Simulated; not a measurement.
## CoCl₂, a strained cell with displaced atoms

```xyz
3
Lattice="1.7706 3.1397 0.0116 -1.7678 3.1380 0.0204 -1.7832 1.0757 5.9535" Properties=species:S:1:pos:R:3 pbc="T T T"
Co   -0.0088    4.2063    5.9233
Cl   -1.7986    3.1011    4.5074
Cl   -0.0505    4.1622    1.4106
```

Level: r2SCAN, spin-orbit coupling; 500 eV; 6×6×3 (shifted by 0.5, 0.5, 0 steps) mesh; gaussian occupations (width 0.019 eV); the program, fixed geometry.

Magnetic state (reached from a saved solution, and it need not be the lowest): Co1 along (-0.28, 0.17, 0.94).

Question: What is the formation energy?

Answer: -0.99 eV an atom against the elements' usual phases (free molecules for gases, crystals otherwise, with no correction for O₂ or N₂), so it is bound against them; other compounds may still compete. Relaxing would lower it.

Question: What is the character of the valence top and the conduction bottom?

Answer: Within 0.7 eV of the edges, the states project mainly on Co d (70 %) and Cl p (29 %) below the gap and on Co d (95 %) above it.

Question: Give the spin moments.

Answer: Co1 2.67 μB of spin moment in Bader basins; net size 3.00 μB a cell.

Question: Is there a gap, and of what kind?

Answer: The gap on the k mesh is 1.62 eV; the mesh may miss the band edges, so the true gap of this level can be smaller.

Question: Is the cell too large or too small?

Answer: The pressure is -4.0 GPa (compression positive), so with the atoms held at these fractions the cell would first shrink; the forces are large, so a full relaxation may end otherwise. The principal stresses -5.3, -3.9, -2.8 GPa differ, so its shape would change too.

Question: Give the Bader charges.

Answer: Bader charges in e: Co +1.23, Cl -0.62. In the mean Co gives up most and Cl takes most.

Question: Which atom feels the largest force, and which way?

Answer: The largest is on Cl3: 0.87 eV/Å, components (0.11, 0.01, -0.86). It makes 61° with the line to a nearest neighbour, Co1 at 2.46 Å.

Origin: a strained cell with displaced atoms, so it need not be a known compound. Caveats: an odd or shifted mesh can miss the band edges, so this level's true gap may be smaller; gaps of Fe, Co and Ni magnets come out low on these datasets.

The run behind this (3 atoms in its input) took 97 s (wall time) on 2 threads (processor not recorded). The program was a development build.
